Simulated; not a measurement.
**Cohesive energies along the 3d metals**

The calculation used DFT, revPBE, plane waves (420 eV) with PAW, scalar-relativistic. (PAW data from PBE, frozen cores regenerated.)

The free atom is spin-polarised, without symmetry, in a box of 14 × 14.4 × 14.8 Å, in the lowest state that the tried spin starts reached (hybrids start from one state alone); no zero-point energy, no spin-orbit coupling, no dispersion.

(1) Rank by cohesive energy per atom, weakest first.
A. iron (bcc)
B. zinc (hcp)
C. copper (fcc)
D. manganese (alpha-Mn (A12))
E. chromium (bcc)
F. scandium (hcp)
G. nickel (fcc)
H. cobalt (hcp)

Real chromium orders in an incommensurate spin-density wave, which this two-atom cell only mimics. Real scandium is paramagnetic; a moment here is an artefact of the functional.

## Answers

(1) B (0.80 eV), C (3.12 eV), D (3.37 eV), E (3.61 eV), F (3.80 eV), G (4.27 eV), A (4.39 eV), H (4.50 eV).

Cost: 16 timed runs behind this took 1 to 96 s of wall time each (median 16 s), on 1 to 8 threads of various Arm Neoverse and Intel Xeon processors (where recorded). Some hosts were shared with other jobs. The program was a development build.
